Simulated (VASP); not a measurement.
A run of VASP 6.6.1:

The input INCAR:

```
SYSTEM = ZnCdSe2
PREC     = Normal         ! precision mode
ENCUT    = 520            ! plane-wave cutoff, eV
EDIFF    = 1E-4           ! SCF threshold, eV
ISMEAR   = 0              ! smearing method
SIGMA    = 0.15           ! smearing width, eV
LREAL    = .FALSE.        ! projectors in reciprocal space
LASPH    = .TRUE.         ! aspherical terms in the spheres
NELM     = 60             ! most SCF steps
ALGO     = Fast           ! electronic algorithm
ISIF     = 3              ! what is computed and relaxed
LWAVE    = .FALSE.        ! write WAVECAR
LCHARG   = .FALSE.        ! write CHGCAR
GGA      = PE             ! functional
IBRION   = 2              ! ionic algorithm
NSW      = 24             ! ionic steps
EDIFFG   = -0.08          ! ionic threshold
```

KPOINTS

```
regular mesh
0
G
  4 4 3
  0 0 0
```

The input POSCAR:

```
ZnCdSe2
1.0
    4.1400000000      0.0000000000      0.0000000000
    0.0000000000      4.1400000000      0.0000000000
    0.0000000000      0.0000000000      5.8800000000
Zn Cd Se
1 1 2
Direct
    0.0000000000      0.0000000000      0.0000000000
    0.5000000000      0.5000000000      0.5000000000
    0.0000000000      0.5000000000      0.2350000000
    0.5000000000      0.0000000000      0.7650000000
```

Potentials or basis: VASP PAW PBE potentials, release 64 (Zn, Cd, Se).

Launch:

```console
$ cat potpaw_PBE.64/Zn/POTCAR potpaw_PBE.64/Cd/POTCAR potpaw_PBE.64/Se/POTCAR > POTCAR
$ mpirun -np 1 vasp_std > vasp.out
```

Hardware: 1 thread of Intel(R) Xeon(R) 6975P-C (Granite Rapids), with other jobs on the host.

**Question.** Estimate the wall time of this run.

**Answer.** Wall time 26 s on 1 thread of Intel(R) Xeon(R) 6975P-C (Granite Rapids) (shared host), peak memory 0.17 GiB. Counts: scf iterations 41, k points 12, ion steps 7.
